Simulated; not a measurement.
The calculation used DFT PBE, scalar-relativistic, plane waves, PAW. Several structures of TaGe3W2 from a search were relaxed, and the powder pattern of one of them was computed from 10° to 70° in 2θ (λ = 1.5406 Å).

Cu Kα1 powder pattern (kinematic, no thermal factors).
2θ (°) (relative intensity): 10.46 (32), 21.00 (3), 25.91 (4), 28.01 (2), 33.59 (27), 36.97 (77), 38.53 (7), 41.41 (100), 42.75 (3), 42.90 (2), 53.28 (27), 54.20 (3), 54.46 (3), 57.77 (5), 61.03 (3), 64.47 (9), 66.28 (4), 67.43 (6), 69.64 (44)

**Question.** Which structure gives it?
A.

Space group Cmmm (No. 65). a = 5.469 Å, b = 9.531 Å, c = 4.362 Å, α = 90.00°, β = 90.00°, γ = 90.00°
```json
{"atom": "Ta", "site": "2b", "symmetry": "mmm", "x": "0.5000", "y": "0.0000", "z": "0.0000"}
{"atom": "Ge", "site": "2a", "symmetry": "mmm", "x": "0.0000", "y": "0.0000", "z": "0.0000"}
{"atom": "Ge", "site": "4j", "symmetry": "m2m", "x": "0.0000", "y": "0.3274", "z": "0.5000"}
{"atom": "W", "site": "4e", "symmetry": "..2/m", "x": "0.2500", "y": "0.2500", "z": "0.0000"}
```

B.

Space group P4/mmm (No. 123). a = 3.436 Å, b = 3.436 Å, c = 8.454 Å, α = 90.00°, β = 90.00°, γ = 90.00°
```json
{"atom": "Ta", "site": "1a", "symmetry": "4/mmm", "x": "0.0000", "y": "0.0000", "z": "0.0000"}
{"atom": "Ge", "site": "2g", "symmetry": "4mm", "x": "0.0000", "y": "0.0000", "z": "0.6784"}
{"atom": "Ge", "site": "1d", "symmetry": "4/mmm", "x": "0.5000", "y": "0.5000", "z": "0.5000"}
{"atom": "W", "site": "2h", "symmetry": "4mm", "x": "0.5000", "y": "0.5000", "z": "0.1925"}
```

C.

Space group Cmcm (No. 63). a = 9.734 Å, b = 9.233 Å, c = 4.373 Å, α = 90.00°, β = 90.00°, γ = 90.00°
```tsv
atom	site	symmetry	x	y	z
Ta	4c	m2m	0.5000	0.6223	0.7500
Ge	8g	..m	0.1729	0.8985	0.7500
Ge	4c	m2m	0.5000	0.0968	0.2500
W	8g	..m	0.3340	0.1214	0.7500
```

**Answer.** B. Its strongest line, at 2θ = 41.41°, has d = λ/(2 sin θ) = 2.179 Å and is the (1 0 3) reflection of the conventional P4/mmm cell with a = 3.436 Å, c = 8.454 Å. The others have their strongest lines at 35.8° (Cmcm); 43.4° (Cmmm). In energy it lies 25 meV/atom above the lowest of those shown.

These are computed cells and needn't be stable.

Time and hardware: 3 of the runs behind this (PBE cell relaxation; inputs of 6 to 12 atoms) took 49 s to 4.6 min of wall time each, on one thread of Intel Xeon 6975P-C (Granite Rapids). Launch command: `dft run input.yaml --threads 1 --pin off --max-ram 2560MiB --backend cpu --events-out ev --progress --plain --runs-dir out`. The hosts were shared with other jobs. The program was a development build.
